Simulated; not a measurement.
A generator proposed this cell of Ta₂Ru.

```
CELL_PARAMETERS angstrom
2.80642 0.00000 0.00000
-1.40321 2.43043 0.00000
0.00000 0.00000 6.87429
ATOMIC_POSITIONS crystal
Ta 0.33333 0.66667 0.66667
Ta 0.66667 0.33333 0.33333
Ru 0.00000 0.00000 0.00000
```

All numbers below come from an electronic-structure code, DFT PBE, scalar-relativistic, plane waves, PAW. Plane waves to 420 eV, a k mesh through Γ of 6×6×4 on the computed 3-atom cell and Gaussian smearing (0.10 eV); no spin polarisation.

The zero of energy is the elements' standard structures at the same level; no fitted shifts are applied.

**Question.** What does a single point on this coarse mesh give?

**Answer.** The pressure is 21.4 GPa (the mean over three directions, positive in compression), the largest force is 2.53 eV/Å, and the energy is +0.23 eV/atom against the elements. The shortest distance is 2.81 Å.

**Question.** How much does it gain on relaxing, and where does it end?

**Answer.** Relaxing gains about 0.25 eV/atom (the start's value is from the coarse mesh, so the gain is rough) in 14 ionic steps and ends at −0.01 eV/atom on the finer mesh. The symmetry stays P-3m1 (No. 164). The volume per atom grows by 9.9 %, from 15.6 to 17.2 Å³. The shortest distance goes from 2.81 Å (Ta–Ru, Ru–Ru and Ta–Ta) to 2.73 Å (Ta–Ru). The ratio c/a of the conventional cell changes by a factor of 0.88. Conventional cell: a = 3.024 Å, c = 6.505 Å. Around Ta lie 3 Ru at 2.73 Å and 9 Ta at 2.90–3.02 Å; Ru has 6 Ta at 2.73 Å and 6 Ru at 3.02 Å.

The last run used an 18×18×8 mesh (in the run's order of axes) for its 3-atom cell and Gaussian smearing of 0.10 eV. The k mesh leaves some 4 meV/atom of noise in the energy of each metallic cell. These runs have no spin–orbit coupling, which can matter for Ta. The relaxation can't lower the symmetry of the start. A structure relaxed within its symmetry needn't be a true minimum.

Wall times with 3 atoms in the input, where recorded: PBE single point (2 runs), 1.8 to 6.8 s each; PBE cell relaxation (2 runs), 16 s to 1.8 min each. They ran on one thread of Intel Xeon Platinum 8259CL (Skylake/Cascade Lake). Launch command: `dft run input.yaml --threads 1 --pin off --max-ram 2560MiB --backend cpu --events-out ev --progress --plain --runs-dir out`. Each time covers all that its run computed. The hosts were shared, so the times are rough. The program was a development build.
